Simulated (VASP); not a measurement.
Here is a VASP 6.6.1 calculation.

POSCAR

```
MgSe
1.0
    0.0000000000      2.9735414851      2.9735414851
    3.1350047877      0.0000000000      2.9735414851
    3.1350047877      2.9735414851      0.0000000000
Mg Se
1 1
Direct
    0.0000000000      0.0000000000      0.0000000000
    0.2500000000      0.2500000000      0.2500000000
```

File INCAR.step1:

```
PREC = Accurate ; ENCUT = 520
ISMEAR = 0 ; SIGMA = 0.01
LREAL = False ; LASPH = True
NELM = 100 ; NBANDS = 11
GGA = PE ; ALGO = Normal
EDIFF = 1E-4 ; LWAVE = True
LCHARG = False
```

Contents of INCAR.step2:

```
PREC = Accurate ; ENCUT = 520
EDIFF = 1E-6 ; ISMEAR = 0
SIGMA = 0.01 ; LREAL = False
LASPH = True ; NELM = 100
ALGO = Normal ; ISIF = 2
LWAVE = False ; LCHARG = False
METAGGA = R2SCAN ; LMIXTAU = True
NBANDS = 11 ; ISTART = 1
```

KPOINTS

```
regular mesh
0
Gamma
  8 8 8
```

Potentials or basis: VASP PAW PBE potentials, release 64 (Mg, Se).

The run is started by

```bash
$ cat potpaw_PBE.64/Mg/POTCAR potpaw_PBE.64/Se/POTCAR > POTCAR
$ cp INCAR.step1 INCAR
$ mpirun -np 1 vasp_std > vasp.out
$ cp INCAR.step2 INCAR
$ mpirun -np 1 vasp_std > vasp.out
```

Task: Estimate the band gap on the k mesh.

Result: 3.01 eV, direct.

Task: Estimate the pressure.

Result: -2.6 GPa.

Stress tensor (GPa, compression positive):
```
-3.52  0.00  0.00
 0.00 -2.15  0.00
 0.00  0.00 -2.15
```

Caveat: the PAW data sets were made with another functional, which shifts forces and pressure a little.

Run time: the r2SCAN single point behind this (2 atoms in its input) took 82 s of wall time on one MPI rank of Intel Xeon Platinum 8488C (Sapphire Rapids). The host was shared with other jobs.
